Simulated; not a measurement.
Strain and the gap of LaAs (zincblende)

Zincblende LaAs, relaxed with r2SCAN. Space group F-43m (No. 216), cubic; conventional cell a = 6.800 Å, 39.31 Å³ an atom. La has 4 As at 2.94 Å; As has 4 La at 2.94 Å.

The axes x, y and z are those of this cell:
```
CELL_PARAMETERS angstrom
0.00000 3.40013 3.40013
3.40013 0.00000 3.40013
3.40013 3.40013 0.00000
ATOMIC_POSITIONS crystal
La 0.00000 0.00000 0.00000
As 0.25000 0.25000 0.25000
```

Unstrained: With PBE the gap is 1.444 eV and direct, at W. r2SCAN gives a direct gap of 1.684 eV at W. The HSE06 gap is direct at W: 2.006 eV. Meshes: PBE 6×6×6, r2SCAN 6×6×6, HSE06 4×4×4. Strains are changes of length per length. After each strain the atoms were relaxed again with r2SCAN within the symmetry that the strain leaves, so tilts or polar shifts that break it weren't tested; points keep the names that they have in the unstrained zone. (Calculated; spin-unpolarised; the phase may be known or hypothetical.)

Changes of the least gap in eV (an overlap counts as a negative gap):

| strain | volume change (%) | space group | PBE | r2SCAN | HSE06 | energy rise, r2SCAN (meV/atom) |
| --- | --- | --- | --- | --- | --- | --- |
| biaxial +3.27 % in x and y, z held | +6.6 | I-4m2 | -0.030 | -0.028 | -0.022 | 22.4 |
| uniaxial +3.16 % along z | +3.2 | I-4m2 | -0.027 | -0.026 | -0.023 | 5.8 |
| isotropic -1.95 % on every length | -5.7 | F-43m | -0.047 | -0.048 | -0.060 | 19.7 |

Biaxial +3.27 % in x and y, z held. HSE06: the gap goes from 2.006 to 1.984 eV (-0.022 eV). Stress change with r2SCAN, compression positive: xx -2.63, yy -2.63, zz -2.41 GPa.

Uniaxial +3.16 % along z, other directions held. PBE: the gap goes from 1.444 to 1.417 eV (-0.027 eV); least and direct gap lie within 0.04 eV, so its kind isn't settled. r2SCAN: the gap goes from 1.684 to 1.658 eV (-0.026 eV); least and direct gap lie within 0.04 eV, so its kind isn't settled. HSE06: the gap goes from 2.006 to 1.983 eV (-0.023 eV); the edges go from W to (0.302, -1/2, -0.198). Stress change with r2SCAN, compression positive: xx -1.25, yy -1.25, zz -1.49 GPa.

Isotropic -1.95 % on every length. HSE06: the gap goes from 2.006 to 1.946 eV (-0.060 eV). Stress change with r2SCAN, compression positive: xx +2.93, yy +2.93, zz +2.93 GPa. For HSE06, dE_g/d ln V = 1.0 eV over this step.

Spin-orbit coupling is left out.

Where an edge lies off the special points, it is a point of the mesh or the k point where a search put PBE's edge or least direct gap, reused for the other functionals, whose own edges may lie a little apart.

Coordinates of k points refer to the reciprocal vectors of the primitive cell of the runs.

The meshes of the hybrids are coarse, so their gaps aren't converged to the digits shown.

Time and hardware: 15 timed runs behind this (inputs of 2 atoms) took 2.2 to 67 s of wall time each (median 7.2 s), on 2 to 4 threads of Arm Neoverse V1 (where recorded). Among them: PBE single point (3 runs), 2.2 to 3.4 s each on 4 threads; PBE band structure, 3.4 s on 2 threads; r2SCAN single point (4 runs), 4.3 to 7.2 s each on 2 to 4 threads; PBE relaxation, 11 s on 2 threads; r2SCAN relaxation, 11 s on 2 threads; HSE06 single point (4 runs), 47 to 67 s each on 2 to 4 threads. Launch command of the longest: `dft run input.yaml --threads 4 --pin off --max-ram 3686MiB --backend cpu --events-out ev --progress --plain --runs-dir out`. Each time covers all that its run computed. Some hosts were shared with other jobs. The program was a development build.
